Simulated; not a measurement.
# Polymorphs of Ca3Ge

Computed with DFT PBE, scalar-relativistic, plane waves, PAW. Settings: cutoff 420 eV, Γ-centred meshes spaced at most about 0.3 Å⁻¹, and about 0.25 Å⁻¹ or finer for metals (2π included), Gaussian smearing. No spin polarisation.

Formation energies are uncorrected and refer to the elements' standard structures at the same level.

All energies are static (0 K, no zero-point motion). The comparison covers the computed candidates alone.

Invented guesses were relaxed alike, and ends that match in structure were merged. ΔE counts from the first row. Coordination counts Ca atoms around Ge (those within 1.25 times the shortest such distance or 1.15 times the sum of covalent radii; a plus sign parts nearer from farther groups). The ends were matched against large subsets of the Crystallography Open Database and the Materials Project, so a missing match doesn't prove that a structure is unreported.

```csv
#,reached from,type and space group,atoms,Å³/atom,coordination,ΔE (meV/atom),gap on mesh (eV),in databases
1,Cu3Au (L1_2) type (Pm-3m),"Cu3Au (L1_2), Pm-3m (No. 221)",4,28.9,Ge 12,0,0.00,no match
2,ordered superstructure of bcc,P4/mmm (No. 123),4,32.8,Ge 8,25,0.00,no match
3,Li3N type (P6/mmm),"Li3N, P6/mmm (No. 191)",4,37.3,Ge 8,152,0.00,no match
4,anti-BiF3 (D0_3) type (Fm-3m),"BiF3 (D0_3), Fm-3m (No. 225)",4,29.8,Ge 8+6,182,0.00,no match
```

The lowest: Space group Pm-3m (No. 221), cubic, a = 4.870 Å. Ca has 4 Ge at 3.44 Å and 8 Ca at 3.44 Å; around Ge lie 12 Ca at 3.44 Å. Its energy over the elements is −0.31 eV/atom. It lies below the elements, which doesn't yet make it stable against other compounds or structures. An observed structure of this formula, if there is one, may be missing.

```xyz
4
Lattice="4.8703 0.0000 0.0000 0.0000 4.8703 0.0000 0.0000 0.0000 4.8703" Properties=species:S:1:pos:R:3 pbc="T T T"
Ca    0.0000    2.4351    2.4351
Ca    2.4351    0.0000    2.4351
Ca    2.4351    2.4351    0.0000
Ge    0.0000    0.0000    0.0000
```

The second: Space group P4/mmm (No. 123), tetragonal, a = 3.692 Å, c = 9.630 Å. Around Ca on a site of symmetry 4mm lie 4 Ge at 3.14 Å, 1 Ca at 3.47 Å, 4 Ca at 3.69 Å and 4 Ca at 4.04 Å; Ca on a site of symmetry 4/mmm is surrounded by 4 Ca at 3.69 Å and 8 Ca at 4.04 Å; Ge is surrounded by 8 Ca at 3.14 Å and 4 Ge at 3.69 Å. Counting Ca atoms around Ge, the first has Ge 12 and the second has Ge 8. Cells relaxed within their symmetry can be saddle points.

```
Ca Ge
1.0
     3.69230    0.00000    0.00000
     0.00000    3.69230    0.00000
     0.00000    0.00000    9.62975
Ca Ge
3 1
Cartesian
  0.0000 0.0000 3.0777
  1.8461 1.8461 0.0000
  0.0000 0.0000 6.5520
  1.8461 1.8461 4.8149
```

Some structure types and database cells were kept out of the candidates from the start, so a known form may be missing.
